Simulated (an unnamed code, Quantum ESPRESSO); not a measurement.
# vacuum gap of 5.0 Å between two Co(111) faces: ballistic transmission, part 3 of 4

Aim: the zero-bias transmission with pwcond for this junction: vacuum gap of 5.0 Å between two Co(111) faces.

Quantum ESPRESSO 7.5; plane-wave DFT, PBEsol, GBRV ultrasoft pseudopotentials; cross-check by the unnamed code with PAW datasets.

So far. Step 2 (Ground state): The run needed 19 iterations to bring the estimated error under 1e-07 Ry; the largest force on any atom, held or free, is 0.64 eV/Å. The cell keeps a moment of 20.0 μB. Step 3 (The open system, spin up): At no point does T exceed the number of channels.

**6. The open system, spin up, with epsproj = 0.01**

Level of this step: transmission by pwcond, lead and junction from one cell; plane-wave DFT, PBEsol, GBRV ultrasoft pseudopotentials (Quantum ESPRESSO).

How much does a setting matter? One run is repeated with a change.

The input, cond_up.w.in:

```
&inputcond
  outdir = './out'
  prefixt = 'scf'
  tran_file = 'cond_up.w.dat'
  bdl = 2.4494897417
  bds = 10.9902884719
  ikind = 1
  ewind = 4.0
  epsproj = 0.01
  nz1 = 7
  iofspin = 1
  energy0 = 0.4
  denergy = -0.4
/
10
  0.00000000 0.00000000 0.01562500
  0.00000000 0.12500000 0.09375000
  0.00000000 0.25000000 0.09375000
  0.00000000 0.37500000 0.09375000
  0.00000000 0.50000000 0.04687500
  0.12500000 0.25000000 0.09375000
  0.12500000 0.37500000 0.18750000
  0.12500000 0.50000000 0.18750000
  0.25000000 0.50000000 0.09375000
  0.25000000 0.62500000 0.09375000
3
```

Started as:

```console
> OMP_NUM_THREADS=1 mpirun -n 4 pwcond.x -in cond_up.w.in > cond_up.w.out
```

The log of the run:

```text
[banner, memory and clock lines left out]
Program PWCOND v.7.5 starts
[citation notice left out]

[...]
./out/scf.save/

     IMPORTANT: XC functional enforced from input :
     Exchange-correlation= PBESOL
                           (   1   4  10   8   0   0   0)
     Any further DFT definition will be discarded
     Please, verify this is what you really want

     Check: negative core charge=   -0.000058
     Reading collected, re-writing distributed wavefunctions

===== INPUT FILE containing all the regions =====

     GEOMETRY:

     lattice parameter (alat)  =       4.7036  a.u.
     the volume                =     990.4198 (a.u.)^3
     the cross section         =      19.1595 (a.u.)^2
     l of the unit cell        =      10.9903 (alat)
     number of atoms/cell      =           12
     number of atomic types    =            1

     crystal axes: (cart. coord. in units of alat)
               a(1) = (  1.0000  0.0000  0.0000 )
               a(2) = (  0.5000  0.8660  0.0000 )
               a(3) = (  0.0000  0.0000 10.9903 )

   Cartesian axes

     site n.     atom                  positions (alat units)
          1        Co     tau(  1)=(  0.0000  0.0000 10.9903  )
          2        Co     tau(  2)=(  0.5000  0.2887  0.8165  )
          3        Co     tau(  3)=(  1.0000  0.5774  1.6330  )
          4        Co     tau(  4)=(  0.0000  0.0000  2.4495  )
          5        Co     tau(  5)=(  0.5000  0.2887  3.2660  )
          6        Co     tau(  6)=(  1.0000  0.5774  4.0825  )
          7        Co     tau(  7)=(  0.0000  0.0000  6.0913  )
          8        Co     tau(  8)=(  0.5000  0.2887  6.9078  )
          9        Co     tau(  9)=(  1.0000  0.5774  7.7243  )
         10        Co     tau( 10)=(  0.0000  0.0000  8.5408  )
         11        Co     tau( 11)=(  0.5000  0.2887  9.3573  )
         12        Co     tau( 12)=(  1.0000  0.5774 10.1738  )

     nr1s                      =           20
     nr2s                      =           20
     nr3s                      =          216
     nr1sx                     =           20
     nr2sx                     =           20
     nr3sx                     =          216
     nr1                       =           24
     nr2                       =           24
     nr3                       =          240
     nr1x                      =           24
     nr2x                      =           24
     nr3x                      =          240

 _______________________________
  Radii of nonlocal spheres:

     type       ibeta     ang. mom.          radius (alat units)
       Co         1         0                    0.3334
       Co         2         0                    0.3334
       Co         3         1                    0.3334
       Co         4         1                    0.3334
       Co         5         2                    0.3334
       Co         6         2                    0.3334
----- General information -----

--- T calc. with identical leads (ikind=1) ---

         LSDA calculations, spin index =     1

     nrx                       =           20
     nry                       =           20
     nz1                       =            7

     energy0               =         4.0E-01
     denergy               =        -4.0E-01
     nenergy               =          3
     ecut2d                =         4.0E+01
     ewind                 =         4.0E+00
     epsproj               =         1.0E-02

     number of k_|| points=   10
                       cryst. coord.
        k(    1) = (   0.0000000   0.0000000), wk =   0.0156250
        k(    2) = (   0.0000000   0.1250000), wk =   0.0937500
[...]
k(   10) = (   0.2500000   0.6250000), wk =   0.0937500
----- Information about left/right lead -----

     nocros                   =           18
     noins                    =           36
     norb                     =           72
     norbf                    =          180
     nrz                      =           48

      iorb      type   ibeta   ang. mom.   m       position (alat)
        1        1       1        0        1   taunew(   1)=(  0.0000  0.0000  0.0000)
        2        1       2        0        1   taunew(   2)=(  0.0000  0.0000  0.0000)
[...]
72        1       6        2        5   taunew(  72)=(  0.0000  0.0000  2.4495)
    k slab    z(k)  z(k+1)     crossing(iorb=1,norb)
    1   0.0000 0.0510 0.0510   111111111111111111000000000000000000000000000000000000000000000000000000
    2   0.0510 0.1021 0.0510   111111111111111111000000000000000000000000000000000000000000000000000000
[...]
48   2.3985 2.4495 0.0510   000000000000000000000000000000000000000000000000000000111111111111111111
----- Information about scattering region -----

     noins                    =          144
     norb                     =          180
     norbf                    =          180
     nrz                      =          168

      iorb      type   ibeta   ang. mom.   m       position (alat)
        1        1       1        0        1   taunew(   1)=(  0.0000  0.0000  0.0000)
        2        1       2        0        1   taunew(   2)=(  0.0000  0.0000  0.0000)
[...]
180        1       6        2        5   taunew( 180)=(  0.0000  0.0000  8.5408)
 ngper, shell number =           61           9
 ngper, n2d =           61          32
---  E-Ef =    0.4000000  k =    0.0000000   0.0000000
---  ie =          1  ik =          1
 Nchannels of the left tip =            0
 Right moving states:
   k1(2pi/a)   k2(2pi/a)   E-Ef (eV)
 Left moving states:
   k1(2pi/a)   k2(2pi/a)   E-Ef (eV)

 to transmit
          E-Ef(ev), T =    0.4000000   0.0000000
---  E-Ef =    0.0000000  k =    0.0000000   0.0000000
---  ie =          2  ik =          1
 Nchannels of the left tip =            0
 Right moving states:
   k1(2pi/a)   k2(2pi/a)   E-Ef (eV)
 Left moving states:
   k1(2pi/a)   k2(2pi/a)   E-Ef (eV)

 to transmit
          E-Ef(ev), T =    0.0000000   0.0000000
---  E-Ef =   -0.4000000  k =    0.0000000   0.0000000
---  ie =          3  ik =          1
 Nchannels of the left tip =            0
 Right moving states:
   k1(2pi/a)   k2(2pi/a)   E-Ef (eV)
 Left moving states:
   k1(2pi/a)   k2(2pi/a)   E-Ef (eV)

 to transmit
          E-Ef(ev), T =   -0.4000000   0.0000000
 ngper, shell number =           60          33
 ngper, n2d =           60          33
[... further energies and points left out ...]
---  E-Ef =    0.4000000  k =    0.2500000   0.6250000
---  ie =          1  ik =         10
 Nchannels of the left tip =            0
 Right moving states:
   k1(2pi/a)   k2(2pi/a)   E-Ef (eV)
 Left moving states:
   k1(2pi/a)   k2(2pi/a)   E-Ef (eV)

 to transmit
          E-Ef(ev), T =    0.4000000   0.0000000
---  E-Ef =    0.0000000  k =    0.2500000   0.6250000
---  ie =          2  ik =         10
 Nchannels of the left tip =            0
 Right moving states:
   k1(2pi/a)   k2(2pi/a)   E-Ef (eV)
 Left moving states:
   k1(2pi/a)   k2(2pi/a)   E-Ef (eV)

 to transmit
          E-Ef(ev), T =    0.0000000   0.0000000
---  E-Ef =   -0.4000000  k =    0.2500000   0.6250000
---  ie =          3  ik =         10
 Nchannels of the left tip =            0
 Right moving states:
   k1(2pi/a)   k2(2pi/a)   E-Ef (eV)
 Left moving states:
   k1(2pi/a)   k2(2pi/a)   E-Ef (eV)

 to transmit
          E-Ef(ev), T =   -0.4000000   0.0000000
   T_tot     0.40000      0.54786E-01
   T_tot     0.00000      0.37694E-01
   T_tot    -0.40000      0.25553E-01

[...]
```

The changed values were drawn from a wide range, not chosen for quality; the comparison shows what they did here together.

Beside the run it was changed from:

```csv
quantity,this run,unchanged run,difference
"transmission at the Fermi level, spin up",0.03769,0.03760,9.1e-5
```

Over all energies T moves by up to 0.0017, at -0.4 eV.

The physical values in this table move by up to 0.24 %.

**7. The open system, spin up, with nenergy = 0**

Another try, with an input changed as a hurried user might.

The input, cond_up.bad.in:

```
&inputcond
  outdir = './out'
  prefixt = 'scf'
  tran_file = 'cond_up.bad.dat'
  bdl = 2.4494897417
  bds = 10.9902884719
  ikind = 1
  ewind = 4.0
  epsproj = 1e-05
  nz1 = 7
  iofspin = 1
  energy0 = 0.4
  denergy = -0.4
/
10
  0.00000000 0.00000000 0.01562500
  0.00000000 0.12500000 0.09375000
  0.00000000 0.25000000 0.09375000
  0.00000000 0.37500000 0.09375000
  0.00000000 0.50000000 0.04687500
  0.12500000 0.25000000 0.09375000
  0.12500000 0.37500000 0.18750000
  0.12500000 0.50000000 0.18750000
  0.25000000 0.50000000 0.09375000
  0.25000000 0.62500000 0.09375000
0
```

Started as:

```console
> OMP_NUM_THREADS=1 mpirun -n 4 pwcond.x -in cond_up.bad.in > cond_up.bad.out
```

The log of the run:

```text
[banner, memory and clock lines left out]
Program PWCOND v.7.5 starts
[citation notice left out]

[...]
./out/scf.save/

     IMPORTANT: XC functional enforced from input :
     Exchange-correlation= PBESOL
                           (   1   4  10   8   0   0   0)
     Any further DFT definition will be discarded
     Please, verify this is what you really want

     Check: negative core charge=   -0.000058
     Reading collected, re-writing distributed wavefunctions

===== INPUT FILE containing all the regions =====

     GEOMETRY:

     lattice parameter (alat)  =       4.7036  a.u.
     the volume                =     990.4198 (a.u.)^3
     the cross section         =      19.1595 (a.u.)^2
     l of the unit cell        =      10.9903 (alat)
     number of atoms/cell      =           12
     number of atomic types    =            1

     crystal axes: (cart. coord. in units of alat)
               a(1) = (  1.0000  0.0000  0.0000 )
               a(2) = (  0.5000  0.8660  0.0000 )
               a(3) = (  0.0000  0.0000 10.9903 )

   Cartesian axes

     site n.     atom                  positions (alat units)
          1        Co     tau(  1)=(  0.0000  0.0000 10.9903  )
          2        Co     tau(  2)=(  0.5000  0.2887  0.8165  )
          3        Co     tau(  3)=(  1.0000  0.5774  1.6330  )
          4        Co     tau(  4)=(  0.0000  0.0000  2.4495  )
          5        Co     tau(  5)=(  0.5000  0.2887  3.2660  )
          6        Co     tau(  6)=(  1.0000  0.5774  4.0825  )
          7        Co     tau(  7)=(  0.0000  0.0000  6.0913  )
          8        Co     tau(  8)=(  0.5000  0.2887  6.9078  )
          9        Co     tau(  9)=(  1.0000  0.5774  7.7243  )
         10        Co     tau( 10)=(  0.0000  0.0000  8.5408  )
         11        Co     tau( 11)=(  0.5000  0.2887  9.3573  )
         12        Co     tau( 12)=(  1.0000  0.5774 10.1738  )

     nr1s                      =           20
     nr2s                      =           20
     nr3s                      =          216
     nr1sx                     =           20
     nr2sx                     =           20
     nr3sx                     =          216
     nr1                       =           24
     nr2                       =           24
     nr3                       =          240
     nr1x                      =           24
     nr2x                      =           24
     nr3x                      =          240

 _______________________________
  Radii of nonlocal spheres:

     type       ibeta     ang. mom.          radius (alat units)
       Co         1         0                    0.3334
       Co         2         0                    0.3334
       Co         3         1                    0.3334
       Co         4         1                    0.3334
       Co         5         2                    0.3334
       Co         6         2                    0.3334
----- General information -----

--- T calc. with identical leads (ikind=1) ---

         LSDA calculations, spin index =     1

     nrx                       =           20
     nry                       =           20
     nz1                       =            7

     energy0               =         4.0E-01
     denergy               =        -4.0E-01
     nenergy               =          0
     ecut2d                =         4.0E+01
     ewind                 =         4.0E+00
     epsproj               =         1.0E-05

     number of k_|| points=   10
                       cryst. coord.
        k(    1) = (   0.0000000   0.0000000), wk =   0.0156250
        k(    2) = (   0.0000000   0.1250000), wk =   0.0937500
[...]
k(   10) = (   0.2500000   0.6250000), wk =   0.0937500
----- Information about left/right lead -----

     nocros                   =           18
     noins                    =           36
     norb                     =           72
     norbf                    =          180
     nrz                      =           48

      iorb      type   ibeta   ang. mom.   m       position (alat)
        1        1       1        0        1   taunew(   1)=(  0.0000  0.0000  0.0000)
        2        1       2        0        1   taunew(   2)=(  0.0000  0.0000  0.0000)
[...]
72        1       6        2        5   taunew(  72)=(  0.0000  0.0000  2.4495)
    k slab    z(k)  z(k+1)     crossing(iorb=1,norb)
    1   0.0000 0.0510 0.0510   111111111111111111000000000000000000000000000000000000000000000000000000
    2   0.0510 0.1021 0.0510   111111111111111111000000000000000000000000000000000000000000000000000000
[...]
48   2.3985 2.4495 0.0510   000000000000000000000000000000000000000000000000000000111111111111111111
----- Information about scattering region -----

     noins                    =          144
     norb                     =          180
     norbf                    =          180
     nrz                      =          168

      iorb      type   ibeta   ang. mom.   m       position (alat)
        1        1       1        0        1   taunew(   1)=(  0.0000  0.0000  0.0000)
        2        1       2        0        1   taunew(   2)=(  0.0000  0.0000  0.0000)
[...]
180        1       6        2        5   taunew( 180)=(  0.0000  0.0000  8.5408)
 ngper, shell number =           61           9
 ngper, n2d =           61          56
 ngper, shell number =           60          33
 ngper, n2d =           60          59
 ngper, shell number =           58          29
 ngper, n2d =           58          58
 ngper, shell number =           62          34
 ngper, n2d =           62          61
 ngper, shell number =           64          18
 ngper, n2d =           64          63
 ngper, shell number =           59          31
 ngper, n2d =           59          59
 ngper, shell number =           61          52
 ngper, n2d =           61          61
 ngper, shell number =           62          52
 ngper, n2d =           62          61
 ngper, shell number =           61          29
 ngper, n2d =           61          61
 ngper, shell number =           62          33
 ngper, n2d =           62          62

[...]
```

The run finished, but its numbers are not taken as the system's. The fault: no energies.

(Continued in part 4 of 4.)

[Logs are printed without paths, hosts, clocks, repeated set-up lines and the standing remarks that a program may print on its own settings, such as how far it seeks lower states.]

[Hosts, paths, dates, database ids (printed as entryN), source tags and the programs' standing remarks are cut or masked in the printed files.]

[Maps of the electrostatic potential energy from the unnamed code leave out the sawtooth potential of an applied field or a dipole correction, so their vacuum need not be flat; planar profiles and work functions include it.]
